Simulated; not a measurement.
# Relaxing antimony (beta-Sn type)

Theory: DFT, LDA (PW92), plane waves (420 eV) with PAW, scalar-relativistic. The PAW files were generated under PBE, with cores re-solved for the functional.

k-point mesh 11×11×8, Fermi-Dirac smearing 0.1 eV, no spin polarisation. Cell and atoms relax.

Starting structure:

```
CELL_PARAMETERS angstrom
-2.96770 2.96770 1.62036
2.96770 -2.96770 1.62036
2.96770 2.96770 -1.62036
ATOMIC_POSITIONS crystal
Sb 0.00000 0.00000 0.00000
Sb 0.75000 0.25000 0.50000
```

Question: The pressure at the start is -1.9 GPa. By how much does the volume change?

Answer: From 28.54 to 27.61 Å³ per atom, -3.3 %. The final cell has a = 3.146 Å, b = 8.331 Å, c = 8.429 Å.

The cell has left the beta-Sn structure type; it ends in C2/c.

Question: How much energy does the relaxation gain?

Answer: 9.8 meV per atom.

The k-point mesh keeps fewer symmetry operations than the starting structure has, so the cell can leave it.

Cost: the run behind this (2 atoms in its input) took 35 s on 2 threads of Arm Neoverse V1. The host was shared with other jobs. The program was a development build.
